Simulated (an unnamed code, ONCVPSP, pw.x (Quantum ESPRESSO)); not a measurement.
**From atom to crystal: ONCV potential for tantalum (Ta)**

Ta (Z = 73), optimised norm-conserving Vanderbilt (ONCV), made with ONCVPSP 4.0.1 (LDA (Perdew-Wang 92), scalar-relativistic). Core [Kr] 4d10 4f14, reference 5s2 5p6 5d3 6s2. Waves: 5s+6s: rc 1.55 bohr, ncon 4, nbas 8, qcut 8.5 1/bohr, 2 projectors; 5p: rc 1.90 bohr, ncon 3, nbas 6, qcut 8.4 1/bohr, 2 projectors, debl 1.3 Ha; 5d: rc 2.55 bohr, ncon 4, nbas 8, qcut 6.5 1/bohr, 2 projectors, debl 3.8 Ha. Local part: polynomial inside 1.55 bohr (lpopt 5, dvloc0 4 Ha). Core correction: none.

In the p channel the program set the typed energies aside and used -1.454, 0.250 Ha.

Atomic tests: cutoffs needed: 25 Ha and 29 Ha (the cutoffs (Ha) at which the residual kinetic energy of the hardest occupied pseudo-wave falls to 1 and 0.1 mHa per electron); ghost test: no bound ghost flagged; GHOST(+) flags only above 600 eV; largest excitation error: -9.1 meV (all-electron minus pseudo) for 5s2 5p6 5d2 6s0, out of 4 test configurations.

Crystal test: fcc Ta in pw.x 7.5, no spin, 14³ k-points, Fermi–Dirac smearing 0.01 Ry, cutoffs 70/280 Ry. The reference is all-electron LAPW (unnamed code) with the same functional, mesh and smearing; V0 and B0 come from Birch–Murnaghan fits to the pressures at five volumes. Errors are pseudo minus all-electron; Δ is the rms difference of the E(V) curves that follow from these fits, minima aligned, over ±6 % about the mean V0. Mesh and smearing are coarse, so the numbers serve the comparison and aren't converged zero-temperature values; the lattice is a test structure that the element need not adopt.

All-electron: a0 = 4.141 Å (V0 = 17.76 Å³/atom), B0 = 207.3 GPa.

Problem. How far does the potential miss the all-electron equation of state?

Solution. mean pressure error (GPa): -2.84; a0 (Å): 4.122; a0 error (%): -0.47; B0 error (%): -0.4; Δ (meV/atom): 11.4.

```json
{"V (Å³/atom)": "16.944", "P all-electron (GPa)": "10.56", "P pseudo (GPa)": "7.13"}
{"V (Å³/atom)": "17.390", "P all-electron (GPa)": "4.48", "P pseudo (GPa)": "1.39"}
{"V (Å³/atom)": "17.836", "P all-electron (GPa)": "-0.93", "P pseudo (GPa)": "-3.74"}
{"V (Å³/atom)": "18.282", "P all-electron (GPa)": "-5.75", "P pseudo (GPa)": "-8.30"}
{"V (Å³/atom)": "18.728", "P all-electron (GPa)": "-10.03", "P pseudo (GPa)": "-12.35"}
```

Problem. At the middle volume, how do free energy and pressure move when the wave cutoff is lowered (ecutrho kept at four times it)?

Solution.

| cutoff (Ry) | shift of F (meV/atom) | shift of P (GPa) |
| --- | --- | --- |
| 32 | +3180.5 | -100.99 |
| 42 | +495.5 | -25.42 |
| 56 | +16.9 | -1.61 |

The run at the middle volume (104 k-points, 7 iterations) took about 16 s on one core of a shared host (AMD EPYC 7R32, 96 threads, 187 GiB, load 28).
